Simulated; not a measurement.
# InTe: the cost of one run

Program: an electronic-structure code through its Python package. Level of theory: DFT LDA, plane waves, norm-conserving potentials. These are calculated values, not measurements.

## 1. The system

It takes space group Fm-3m (No. 225, cubic). The conventional cell has a = 6.160 Å, b = 6.160 Å, c = 6.160 Å, α = 90.00°, β = 90.00°, γ = 90.00°. In (site symmetry m-3m) has 6 Te at 3.08 Å as nearest neighbours. Te (site symmetry m-3m) is surrounded by 6 In at 3.08 Å.

The script holds or builds the structure itself.

## 2. The script

fold.py reads:

```python
"""Band folding check for InTe."""

import warnings

import dft as az

SIGMA = 0.15
MAX_ITERATIONS = 200

warnings.simplefilter("ignore", az.DeckWarning)

lattice = az.Lattice.of(
    (0.0, 3.08, 3.08),
    (3.08, 0.0, 3.08),
    (3.08, 3.08, 0.0),
)
sites = [
    ("In", (0.0, 0.0, 0.0)),
    ("Te", (0.5, 0.5, 0.5)),
]
crystal = az.Crystal(lattice=lattice)
for symbol, position in sites:
    crystal = crystal.atom(symbol, position)

# the mesh shrinks as the cell grows, so that all cells sample the same points
mesh = (4, 4, 4)
rows = []
for repeats in [(1, 1, 1), (1, 2, 1), (2, 2, 1)]:
    job = (
        crystal.supercell(*repeats).calculation()
        .functional(az.Functional.LDA)
        .pseudopotentials("nc")
        .occupations(az.OccupationsMethod.FERMI_DIRAC, width=SIGMA)
        .mixing("anderson")
        .scf(max_iterations=MAX_ITERATIONS)
        .kpoints(*(k // n for k, n in zip(mesh, repeats)))
    )
    rep = job.run(threads=1, pin="off").report
    n = len(rep["lattice"]["sites"])
    rows.append((repeats, n, rep["free_energy_ev"] / n, rep["fermi_energy_ev"], rep["n_kpoints"], rep["n_symmetry_ops"]))
print("       repeats           atoms       F/atom eV  Fermi level eV        k-points  symmetry operations")
for row in rows:
    print(f"{str(row[0]):>14s}  {row[1]:14d}  {row[2]:14.5f}  {row[3]:14.4f}  {row[4]:14d}  {row[5]:19d}")
```

## 3. The input behind the calls

The engine receives this input (first run):

```yaml
crystal:
  lattice:
    - [0.0, 3.08, 3.08]
    - [3.08, 0.0, 3.08]
    - [3.08, 3.08, 0.0]
  atoms:
    - { symbol: In, position: [0.0, 0.0, 0.0] }
    - { symbol: Te, position: [0.5, 0.5, 0.5] }
kpoints:
  mp_grid:
    grid: [4, 4, 4]
hamiltonian:
  xc: lda
  pseudopotentials:
    kind: nc
scf:
  max_iter: 200
  mixing:
    algorithm: anderson
  occupations:
    method: fermi_dirac
    width: 0.15
```

## 4. Launch

Launch:

```bash
$ python fold.py
```

What time and memory should one allow on 1 thread of Arm Neoverse V2, shared host?

About 25 s, with a peak of 0.91 GiB.
